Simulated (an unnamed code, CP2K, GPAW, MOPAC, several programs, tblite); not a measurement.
**What each method gives for Na3P (BiF3 type)**

Na3P built on the BiF3 prototype, relaxed with r2SCAN in the unnamed code, was computed with several methods. The symmetry is Fm-3m (No. 225, cubic); a = 6.916 Å in the conventional setting, 20.68 Å³ an atom. Around Na lie 4 Na at 2.99 Å and 4 P at 2.99 Å; around Na lie 8 Na at 2.99 Å and 6 P at 3.46 Å; around P lie 14 Na at 2.99–3.46 Å. No spin polarisation. The prototype was imposed, so other structures may be more stable.

```
Na P
1.0
     0.00000    3.45812    3.45812
     3.45812    0.00000    3.45812
     3.45812    3.45812    0.00000
Na P
3 1
Direct
  0.25000 0.25000 0.25000
  0.75000 0.75000 0.75000
  0.50000 0.50000 0.50000
  0.00000 0.00000 0.00000
```

Gaps and times are for a single point on this cell; volume and bulk modulus come from each method's own relaxation or energy curve at fixed shape. Times are rough, from shared hosts (Arm Neoverse V2), and each method has its own mesh and cell size. A dagger marks a closed or tiny gap in a crystal that DFT finds insulating: a failure of the method or a wrong SCF state. PM7 (MOPAC): levels, charges or heat of formation failed a check of plausibility, so no values are given. PM6 (MOPAC), PM7 (MOPAC), GFN1-xTB (tblite), GFN2-xTB (tblite) treat a cluster of cells at its zone centre, which samples few k points: where these miss a band edge, the gap comes out too large for that reason alone. Gaps from k meshes are read at a limited set of points (mesh, symmetry points, PBE's band edges), so each method's own least gap may be somewhat smaller. xTB and the PM methods were fitted mostly to molecules, and can miss a solid's gap by electronvolts. Minimal bases can be far off for gaps. GLLB-SC's gap includes the derivative discontinuity. d marks a direct gap, i an indirect one (no mark: not told apart), a dash a value that wasn't computed or didn't pass its checks.

```json
{"method": "light PBE (260 eV and a coarse mesh)", "kind": "light plane-wave", "gap (eV)": "0.53 d", "own volume (Å³/atom)": "–", "bulk modulus (GPa)": "–", "atoms computed": "4", "processor time": "0.56 s"}
{"method": "PBE", "kind": "semilocal", "gap (eV)": "0.69 d", "own volume (Å³/atom)": "21.36", "bulk modulus (GPa)": "27", "atoms computed": "4", "processor time": "1.9 s"}
{"method": "r2SCAN", "kind": "semilocal", "gap (eV)": "1.31 d", "own volume (Å³/atom)": "20.68", "bulk modulus (GPa)": "30", "atoms computed": "4", "processor time": "4.6 s"}
{"method": "GFN1-xTB (tblite)", "kind": "tight binding", "gap (eV)": "0.00†", "own volume (Å³/atom)": "–", "bulk modulus (GPa)": "–", "atoms computed": "128", "processor time": "–"}
{"method": "PM7 (MOPAC)", "kind": "semi-empirical", "gap (eV)": "–", "own volume (Å³/atom)": "–", "bulk modulus (GPa)": "–", "atoms computed": "128", "processor time": "–"}
{"method": "GFN2-xTB (tblite)", "kind": "tight binding", "gap (eV)": "1.31", "own volume (Å³/atom)": "–", "bulk modulus (GPa)": "–", "atoms computed": "128", "processor time": "–"}
{"method": "PM6 (MOPAC)", "kind": "semi-empirical", "gap (eV)": "5.73", "own volume (Å³/atom)": "–", "bulk modulus (GPa)": "–", "atoms computed": "128", "processor time": "–"}
{"method": "GLLB-SC (GPAW)", "kind": "model potential", "gap (eV)": "2.65", "own volume (Å³/atom)": "–", "bulk modulus (GPa)": "–", "atoms computed": "4", "processor time": "–"}
{"method": "PBE/SZV (CP2K)", "kind": "small basis", "gap (eV)": "overlap 0.24†", "own volume (Å³/atom)": "–", "bulk modulus (GPa)": "–", "atoms computed": "4", "processor time": "–"}
{"method": "PBE/DZVP (CP2K)", "kind": "small basis", "gap (eV)": "0.69 d", "own volume (Å³/atom)": "–", "bulk modulus (GPa)": "–", "atoms computed": "4", "processor time": "–"}
{"method": "PBE/single zeta (GPAW)", "kind": "small basis", "gap (eV)": "0.86 d", "own volume (Å³/atom)": "–", "bulk modulus (GPa)": "–", "atoms computed": "4", "processor time": "–"}
```

Against r2SCAN (1.31 eV) and with closed or daggered gaps left aside, the nearest gap at the points sampled is that of GFN2-xTB (tblite) (0.00 eV) and the farthest that of PM6 (MOPAC) (+4.42 eV). r2SCAN is only a yardstick of convenience: semilocal gaps usually lie below measured ones, which GLLB-SC and hybrids aim to mend.
